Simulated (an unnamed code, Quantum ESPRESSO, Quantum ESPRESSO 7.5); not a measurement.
## Band offsets of the BeTe/GaP(110) superlattice, 5 + 5 layers, a = 5.473 Å

Aim: valence and conduction offsets of the BeTe/GaP(110) superlattice, 5 + 5 layers, a = 5.473 Å from the line-up of mean potentials.

Method: plane-wave DFT, LDA, GBRV ultrasoft pseudopotentials (cross-check by the unnamed code with PAW datasets), in Quantum ESPRESSO 7.5.

## 1. The structure

The cell holds 20 atoms: 5 Be, 5 Te, 5 Ga and 5 P. Cell: a = 5.473 Å, b = 3.870 Å, c = 19.350 Å, α = 90.0°, β = 90.0°, γ = 90.0°. Regions: BeTe, 10 atoms (5 Be and 5 Te); GaP, 10 atoms (5 Ga and 5 P). The structure's axis is c.

## 2. The superlattice in the unnamed code, atoms held

The atoms stay on the ideal cubic sites, so that each half of the superlattice is the very crystal whose bulk edges are computed below.

Input file input.yaml:

```yaml
crystal:
  lattice:
    - [5.473, 0.0, 0.0]
    - [0.0, 3.8699954134, 0.0]
    - [0.0, 0.0, 19.3499770672]
  atoms:
    - { symbol: Be, position: [0.0, 0.0, 0.0] }
    - { symbol: Te, position: [0.25, 0.5, 0.0] }
    - { symbol: Be, position: [0.5, 0.5, 0.1] }
    - { symbol: Te, position: [0.75, 0.0, 0.1] }
    - { symbol: Be, position: [0.0, 0.0, 0.2] }
    - { symbol: Te, position: [0.25, 0.5, 0.2] }
    - { symbol: Be, position: [0.5, 0.5, 0.3] }
    - { symbol: Te, position: [0.75, 0.0, 0.3] }
    - { symbol: Be, position: [0.0, 0.0, 0.4] }
    - { symbol: Te, position: [0.25, 0.5, 0.4] }
    - { symbol: Ga, position: [0.5, 0.5, 0.5] }
    - { symbol: P, position: [0.75, 0.0, 0.5] }
    - { symbol: Ga, position: [0.0, 0.0, 0.6] }
    - { symbol: P, position: [0.25, 0.5, 0.6] }
    - { symbol: Ga, position: [0.5, 0.5, 0.7] }
    - { symbol: P, position: [0.75, 0.0, 0.7] }
    - { symbol: Ga, position: [0.0, 0.0, 0.8] }
    - { symbol: P, position: [0.25, 0.5, 0.8] }
    - { symbol: Ga, position: [0.5, 0.5, 0.9] }
    - { symbol: P, position: [0.75, 0.0, 0.9] }
kpoints:
  mp_grid: { grid: [6, 8, 1] }
hamiltonian:
  xc: lda
scf:
  occupations: { method: fermi_dirac, width: 0.02 }
  convergence: { dr2_threshold: 1.0e-08 }
output:
  eigenvalues: true
  write_potential: true
  write_density: true
  volumetric_format: npy
checkpoint:
  write: relax.run
  compress: false
  write_wavefunctions: false
```

On the command line:

```
$ dft run input.yaml --threads 4 --pin off --max-ram 8192MiB --backend cpu --events-out ev --progress --plain --runs-dir out
```

Numbers of over 12 decimals in the logs are rounded to 6 here.

Log:

```text
Engine: dft, aarch64-unknown-linux-gnu
Pseudopotentials: kind: paw
Pseudopotential: Be, paw, valence charge 2, recommended cutoff 420 eV (normal), Be.paw
Pseudopotential: Te, paw, valence charge 16, recommended cutoff 420 eV (normal), Te.paw
Pseudopotential: Ga, paw, valence charge 13, recommended cutoff 420 eV (normal), Ga.paw
Pseudopotential: P, paw, valence charge 5, recommended cutoff 420 eV (normal), P.paw
Functional definition: SPW92
  exchange = slater_x
  correlation = pw_c
Crystal: 20 atoms, lattice volume = 409.842 Å³
Basis set: ecut = 420 eV, 8043 PW (Γ)
Bands: 110, of which v1, the nominal top of the filled ones, is band 90 counted from 1 (89 counted from 0)
Symmetry: 4 space group operations
Space group: Pmm2 (ITA 25), of the structure as read, at distance tolerance 7.4e-5 Å
k-points: 20 of 48 (time reversal used)
Non-local potential: Be, projectors of the file, l = 0: 2, l = 1: 2, l = 2: 1
Non-local potential: Te, projectors of the file, l = 0: 2, l = 1: 2, l = 2: 2, l = 3: 2
Non-local potential: Ga, projectors of the file, l = 0: 2, l = 1: 2, l = 2: 3, l = 3: 1
Non-local potential: P, projectors of the file, l = 0: 2, l = 1: 2, l = 2: 2
PAW form: soft (Blöchl's): semilocal exchange-correlation on the pseudo side does not see the compensation charge
PAW frozen core: Be, regenerated for the run's functional, and the local potential with it (the file was generated under x = pbe(κ = 0.804, μ = 0.219515), c = pbe(β = 0.066725))
PAW frozen core: Te, regenerated for the run's functional, and the local potential with it (the file was generated under x = pbe(κ = 0.804, μ = 0.219515), c = pbe(β = 0.066725))
PAW frozen core: Ga, regenerated for the run's functional, and the local potential with it (the file was generated under x = pbe(κ = 0.804, μ = 0.219515), c = pbe(β = 0.066725))
PAW frozen core: P, regenerated for the run's functional, and the local potential with it (the file was generated under x = pbe(κ = 0.804, μ = 0.219515), c = pbe(β = 0.066725))
PAW one-centre angular grid: Be, 110 points (default); XC on 64 Gauss nodes
PAW one-centre angular grid: Te, 590 points (default); XC on 64 Gauss nodes
PAW one-centre angular grid: Ga, 590 points (default); XC on 64 Gauss nodes
PAW one-centre angular grid: P, 110 points (default); XC on 64 Gauss nodes
Initial density: superposition of atomic densities (neutral atoms: chi_scale 0, normalization atom), corrected by the library's trained network
Initial wavefunctions: pseudopotential atomic-orbital guess
Functional: x = slater, c = lda
SCF iter   1: F=—  HF=-56748.347743 eV  |F-HF|=—  |Δ(HF+E_count)|=         —  Δρ=5.80e-3  dr2=1.35e-1  ethr=1.77e-3  ⟨swp⟩=11.1  Hψ=10871  notcnv=0  defer=22
preconditioner: auto → Resta (q_TF=auto, 2.379 Å⁻¹)  ε∞=3.8  [insulator: Δε(μ)=1.271 eV  Ē_g=12.494 eV  σ=0.020 eV  W_gap=1.00  n_scr=104 (ndim 8)  ℏωp=20.9 eV  f_vac=0.009  D(μ)=0.00/eV (n_scr^D=0)  ε∞_Penn≈3.8]
SCF iter   2: F=—  HF=-56748.314468 eV  |F-HF|=—  |Δ(HF+E_count)|=   3.33e-2  Δρ=2.63e-3  dr2=2.02e-2  ethr=7.49e-5  ⟨swp⟩=2.5  Hψ=3402  notcnv=0  defer=273
SCF iter   3: F=—  HF=-56748.309503 eV  |F-HF|=—  |Δ(HF+E_count)|=   4.97e-3  Δρ=6.91e-4  dr2=2.54e-3  ethr=1.12e-5  ⟨swp⟩=2.4  Hψ=3054  notcnv=0  defer=274
SCF iter   4: F=—  HF=-56748.309242 eV  |F-HF|=—  |Δ(HF+E_count)|=   2.61e-4  Δρ=2.03e-4  dr2=2.66e-4  ethr=1.41e-6  ⟨swp⟩=2.2  Hψ=3203  notcnv=0  defer=274
SCF iter   5: F=—  HF=-56748.309242 eV  |F-HF|=—  |Δ(HF+E_count)|=   7.14e-7  Δρ=6.35e-5  dr2=2.56e-5  ethr=1.48e-7  ⟨swp⟩=2.5  Hψ=3245  notcnv=0  defer=274
SCF iter   6: F=—  HF=-56748.309240 eV  |F-HF|=—  |Δ(HF+E_count)|=   2.36e-6  Δρ=2.62e-5  dr2=2.82e-6  ethr=1.42e-8  ⟨swp⟩=2.0  Hψ=3235  notcnv=0  defer=274
SCF iter   7: F=—  HF=-56748.309132 eV  |F-HF|=—  |Δ(HF+E_count)|=   1.08e-4  Δρ=6.78e-6  dr2=3.49e-7  ethr=1.57e-9  ⟨swp⟩=2.0  Hψ=3279  notcnv=0  defer=274
SCF iter   8: F=—  HF=-56748.309132 eV  |F-HF|=—  |Δ(HF+E_count)|=   1.18e-9  Δρ=2.30e-6  dr2=2.43e-8  ethr=1.94e-10  ⟨swp⟩=2.1  Hψ=3040  notcnv=0  defer=274
SCF iter   9: F=-56748.309132 eV  HF=-56748.309132 eV  |F-HF|=7.31e-9  |Δ(HF+E_count)|=   9.09e-9  Δρ=1.09e-6  dr2=3.73e-9  ethr=5.56e-12  ⟨swp⟩=11.2  Hψ=8923  notcnv=0
SCF 1 converged in 9 iterations: F = -56748.309132 eV  dr2 = 3.73e-9
  greatest PAW one-centre occupation: 0.999 electrons in one spin orbital (limit 2), on the Te atom at site 1 (counted from 0), in its partial waves of l = 2
SCF converged after 9 iterations
Free energy (F): -56748.309132 eV
Harris-Foulkes:  -56748.309132 eV  (|F-HF|=7.31e-9)
Internal energy: -56748.309132 eV  (E = F + TS)
E sigma→0 (E₀):  -56748.309132 eV
Fermi energy:    8.395677 eV
--- Per-component energies (eV) ---
  E_band       = -1616.627739
  E_kinetic    = 1949.743539
  E_local      = -17964.917267  (includes V_loc(G=0)·N_el)
  E_nonlocal   = 813.905833
  E_hartree    = 9426.590047
  E_xc         = -1369.825421
  E_vxc        = -1229.678296  (∫ρ·V_xc dr)
  E_paw        = -35094.843456  (= ΣΔE_a)
  E_vpaw       = -4038.856288  (= ΣTr[D̂ρ^β])
  E_aug_tail   = -0.001719  (compensation charges beyond the density's cutoff)
  E_ewald      = -14521.734585
  E_core_change = 12.773899  (= ΣΔE_core)
  E_smearing   = -0.000000  (= −TS)
  E_closure    = 0.000000  (closes the sum)
  Σ components = -56748.309132   (vs F -56748.309132, Δ=0.00e0)
--- Band table (eV; the first three rows and the last of 20) ---
  k-point 0: bands = [... 86 lower, 7.4569, 7.6156, 7.6209, 7.7043, 9.0896, 9.4834, 9.5929, 9.6999, ... 16 higher]
  k-point 1: bands = [... 86 lower, 6.7369, 6.8077, 7.2378, 7.5626, 9.3941, 10.2343, 10.4091, 10.4159, ... 16 higher]
  k-point 2: bands = [... 86 lower, 6.0744, 6.1541, 6.4128, 7.3503, 9.6868, 9.8324, 9.9034, 9.9881, ... 16 higher]
  k-point 19: bands = [... 86 lower, 6.2462, 6.4450, 6.5316, 6.6672, 9.5807, 9.8492, 10.8994, 11.0924, ... 16 higher]
```

Elapsed: 38 s, on 4 threads of Arm Neoverse V1, shared host; peak memory 1.6 GiB; 2.5 min of CPU time.

Numbers from this step:

- free energy: -56748.3091 eV
- Fermi energy: 8.396 eV
- gap by band count: 1.385 eV
- symmetry operations: 4

## 3. SCF with pw.x of bulk BeTe

Each bulk is run alone at the common lattice constant, to place its band edges against its own mean potential.

Level of this step: plane-wave DFT, LDA, GBRV ultrasoft pseudopotentials (Quantum ESPRESSO 7.5).

System of this step: BeTe, zinc blende at a = 5.473 Å. It takes space group F-43m (No. 216, cubic). The conventional cell has a = 5.473 Å, b = 5.473 Å, c = 5.473 Å, α = 90.00°, β = 90.00°, γ = 90.00°. Nearest to Be lie 4 Te at 2.37 Å. Nearest to Te lie 4 Be at 2.37 Å. Farther neighbours and most contacts between anions are not listed.

Input file a.in:

```
&control
  prefix = 'a'
  outdir = './out'
  pseudo_dir = './pseudo'
  calculation = 'scf'
  tprnfor = .true.
/
&system
  ibrav = 0
  nat = 4
  ntyp = 2
  ecutwfc = 40
  ecutrho = 200
  occupations = 'smearing'
  smearing = 'fd'
  degauss = 0.002
/
&electrons
  conv_thr = 1e-07
  mixing_beta = 0.5
  electron_maxstep = 120
/
ATOMIC_SPECIES
  Be  9.0122  be_lda_v1.4.uspp.F.UPF
  Te  127.6000  te_lda_v1.uspp.F.UPF
CELL_PARAMETERS angstrom
  5.47300000000000 0.00000000000000 0.00000000000000
  0.00000000000000 3.86999541343397 0.00000000000000
  0.00000000000000 0.00000000000000 3.86999541343397
ATOMIC_POSITIONS crystal
  Be  0.000000000000 0.000000000000 0.000000000000
  Te  0.250000000000 0.500000000000 0.000000000000
  Be  0.500000000000 0.500000000000 0.500000000000
  Te  0.750000000000 0.000000000000 0.500000000000
K_POINTS automatic
  6 8 8 0 0 0
```

On the command line:

```
$ OMP_NUM_THREADS=1 mpirun -n 4 pw.x -nk 4 -in a.in > a.out
```

Log:

```text
Program PWSCF v.7.5 starts
[citation notice left out]

     Parallel version (MPI & OpenMP), running on       4 processor cores
     Number of MPI processes:                 4
     Threads/MPI process:                     1

     MPI processes distributed on     1 nodes
[...]
Current dimensions of program PWSCF are:
     Max number of different atomic species (ntypx) = 10
     Max number of k-points (npk) =  40000
     Max angular momentum in pseudopotentials (lmaxx) =  4
     Found identity + ( -0.5000 -0.5000 -0.5000) symmetry
     This is a supercell, fractional translations are disabled
     Message from routine setup:
     using ibrav=0 with symmetry is DISCOURAGED, use correct ibrav instead

     K-points division:     npool     =       4
     Subspace diagonalization in iterative solution of the eigenvalue problem:
     a serial algorithm will be used

     G-vector sticks info
     --------------------
     sticks:   dense  smooth     PW     G-vecs:    dense   smooth      PW
     Sum        1211     965    299                26427    18841    3227

     Using Slab Decomposition

     bravais-lattice index     =            0
     lattice parameter (alat)  =      10.3425  a.u.
     unit-cell volume          =     553.1500 (a.u.)^3
     number of atoms/cell      =            4
     number of atomic types    =            2
     number of electrons       =        20.00
     number of Kohn-Sham states=           14
     kinetic-energy cutoff     =      40.0000  Ry
     charge density cutoff     =     200.0000  Ry
     scf convergence threshold =      1.0E-07
     mixing beta               =       0.5000
     number of iterations used =            8  plain     mixing
     Exchange-correlation= SLA  PZ   NOGX NOGC
                           (   1   1   0   0   0   0   0)

     celldm(1)=  10.342471  celldm(2)=   0.000000  celldm(3)=   0.000000
     celldm(4)=   0.000000  celldm(5)=   0.000000  celldm(6)=   0.000000

     crystal axes: (cart. coord. in units of alat)
               a(1) = (   1.000000   0.000000   0.000000 )
               a(2) = (   0.000000   0.707107   0.000000 )
               a(3) = (   0.000000   0.000000   0.707107 )

     reciprocal axes: (cart. coord. in units 2 pi/alat)
               b(1) = (  1.000000  0.000000  0.000000 )
               b(2) = (  0.000000  1.414214  0.000000 )
               b(3) = (  0.000000  0.000000  1.414214 )

     PseudoPot. # 1 for Be read from file:
     ./pseudo/be_lda_v1.4.uspp.F.UPF
     Pseudo is Ultrasoft, Zval =  4.0
     Generated by new atomic code, or converted to UPF format
     Using radial grid of  769 points,  6 beta functions with:
                l(1) =   0
                l(2) =   0
                l(3) =   0
                l(4) =   1
                l(5) =   1
                l(6) =   2
     Q(r) pseudized with 10 coefficients,  rinner =    1.000   1.000   1.000
                                                       1.000   1.000

     PseudoPot. # 2 for Te read from file:
     ./pseudo/te_lda_v1.uspp.F.UPF
     Pseudo is Ultrasoft + core correction, Zval =  6.0
     Generated by new atomic code, or converted to UPF format
     Using radial grid of  891 points,  5 beta functions with:
                l(1) =   0
                l(2) =   0
                l(3) =   1
                l(4) =   1
                l(5) =   2
     Q(r) pseudized with  6 coefficients,  rinner =    1.800   1.800   1.800
                                                       1.800   1.800

     atomic species   valence    mass     pseudopotential
     Be                4.00     9.01220     Be( 1.00)
     Te                6.00   127.60000     Te( 1.00)

      8 Sym. Ops. (no inversion) found

   Cartesian axes

     site n.     atom                  positions (alat units)
         1        Be     tau(   1) = (   0.0000000   0.0000000   0.0000000  )
         2        Te     tau(   2) = (   0.2500000   0.3535534   0.0000000  )
         3        Be     tau(   3) = (   0.5000000   0.3535534   0.3535534  )
         4        Te     tau(   4) = (   0.7500000   0.0000000   0.3535534  )

     number of k points=    60  Fermi-Dirac smearing, width (Ry)=  0.0020
                       cart. coord. in units 2pi/alat
        k(    1) = (   0.0000000   0.0000000   0.0000000), wk =   0.0052083
        k(    2) = (   0.0000000   0.0000000   0.1767767), wk =   0.0208333
        k(    3) = (   0.0000000   0.0000000   0.3535534), wk =   0.0208333
        k(    4) = (   0.0000000   0.0000000   0.5303301), wk =   0.0208333
        k(    5) = (   0.0000000   0.0000000  -0.7071068), wk =   0.0104167
        k(    6) = (   0.0000000   0.1767767   0.1767767), wk =   0.0208333
        k(    7) = (   0.0000000   0.1767767   0.3535534), wk =   0.0416667
        k(    8) = (   0.0000000   0.1767767   0.5303301), wk =   0.0416667
        k(    9) = (   0.0000000   0.1767767  -0.7071068), wk =   0.0208333
        k(   10) = (   0.0000000   0.3535534   0.3535534), wk =   0.0208333
[...]
k(   60) = (  -0.5000000  -0.7071068  -0.7071068), wk =   0.0052083

     Dense  grid:    26427 G-vectors     FFT dimensions: (  48,  36,  36)

     Smooth grid:    18841 G-vectors     FFT dimensions: (  45,  30,  30)

     Initial potential from superposition of free atoms

     starting charge      19.9993, renormalised to      20.0000
     Starting wfcs are   18 randomized atomic wfcs

     Self-consistent Calculation

     iteration #  1     ecut=    40.00 Ry     beta= 0.50
     Davidson diagonalization with overlap
     ethr =  1.00E-02,  avg # of iterations =  2.9

     Threshold (ethr) on eigenvalues was too large:
     Diagonalizing with lowered threshold

     Davidson diagonalization with overlap
     ethr =  4.22E-04,  avg # of iterations =  2.1

     total energy              =    -109.16833650 Ry
     estimated scf accuracy    <       0.08911235 Ry

     iteration #  2     ecut=    40.00 Ry     beta= 0.50
[...]
total energy              =    -109.17129002 Ry
     estimated scf accuracy    <       0.00917219 Ry

     iteration #  3     ecut=    40.00 Ry     beta= 0.50
[...]
total energy              =    -109.17266702 Ry
     estimated scf accuracy    <       0.00057239 Ry

     iteration #  4     ecut=    40.00 Ry     beta= 0.50
[...]
c_bands:  1 eigenvalues not converged
[...]
total energy              =    -109.17277930 Ry
     estimated scf accuracy    <       0.00005126 Ry

     iteration #  5     ecut=    40.00 Ry     beta= 0.50
[...]
total energy              =    -109.17278162 Ry
     estimated scf accuracy    <       0.00009569 Ry

     iteration #  6     ecut=    40.00 Ry     beta= 0.50
[...]
total energy              =    -109.17279780 Ry
     estimated scf accuracy    <       0.00000018 Ry

     iteration #  7     ecut=    40.00 Ry     beta= 0.50
[...]
End of self-consistent calculation

          k = 0.0000 0.0000 0.0000 (  2405 PWs)   bands (ev):

   -92.2915 -92.2907  -6.7348  -4.6291   0.6635   3.2463   3.2463   6.1908
     6.1908   6.1908   7.8106   8.6634   9.7246   9.7246

          k = 0.0000 0.0000 0.1768 (  2381 PWs)   bands (ev):

   -92.2911 -92.2908  -6.6243  -4.6196   0.7765   2.6640   3.3620   5.2667
     5.7264   6.1244   8.2076   9.4025   9.8542   9.9007

          k = 0.0000 0.0000 0.3536 (  2359 PWs)   bands (ev):

   -92.2909 -92.2908  -6.3060  -4.6490   1.0693   1.8138   3.6976   3.7229
     4.7262   5.8885   8.6672  10.2294  10.2493  10.8126

          k = 0.0000 0.0000 0.5303 (  2364 PWs)   bands (ev):

   -92.2910 -92.2908  -5.8268  -4.8533   1.1424   1.8913   2.3712   3.6372
     4.2145   5.4398   9.2454  10.3548  10.9243  11.5902

          k = 0.0000 0.0000-0.7071 (  2342 PWs)   bands (ev):

   -92.2908 -92.2907  -5.2879  -5.2879   1.4598   1.4598   2.6549   2.6549
     4.8363   4.8364   9.9095   9.9096  11.8859  11.8859

          k = 0.0000 0.1768 0.1768 (  2371 PWs)   bands (ev):

   -92.2910 -92.2908  -6.5149  -4.6053   0.8854   2.7011   2.8553   5.0549
     5.4232   5.4232   9.0100   9.2968   9.7272  10.8352

[...]
the Fermi energy is     6.7434 ev

!    total energy              =    -109.17279835 Ry
     estimated scf accuracy    <       0.00000001 Ry
     smearing contrib. (-TS)   =      -0.00000000 Ry
     internal energy E=F+TS    =    -109.17279835 Ry

     The total energy is F=E-TS. E is the sum of the following terms:
     one-electron contribution =     -31.75288114 Ry
     hartree contribution      =      14.76353078 Ry
     xc contribution           =     -38.63613761 Ry
     ewald contribution        =     -53.54731038 Ry

     convergence has been achieved in   7 iterations

     Forces acting on atoms (cartesian axes, Ry/au):

     atom    1 type  1   force =     0.00000000    0.00000000    0.00000000
     atom    2 type  2   force =    -0.00000645    0.00000000    0.00000000
     atom    3 type  1   force =     0.00000000    0.00000000    0.00000000
     atom    4 type  2   force =     0.00000645    0.00000000    0.00000000

     Total force =     0.000009     Total SCF correction =     0.000059
     SCF correction compared to forces is large: reduce conv_thr to get better values

[...]
=------------------------------------------------------------------------------=
   JOB DONE.
=------------------------------------------------------------------------------=
```

This step gave:

```
free energy  : -1485.3716 eV
Fermi energy : 6.743 eV
```

The run needed 7 iterations to bring the estimated error under 1e-07 Ry.

(Part 1 of 7 ends here.)

[Logs are printed without paths, hosts, clocks, repeated set-up lines and the standing remarks that a program may print on its own settings, such as how far it seeks lower states.]

[Hosts, paths, dates, database ids (printed as entryN), source tags and the programs' standing remarks are cut or masked in the printed files.]

[Maps of the electrostatic potential energy from the unnamed code leave out the sawtooth potential of an applied field or a dipole correction, so their vacuum need not be flat; planar profiles and work functions include it.]
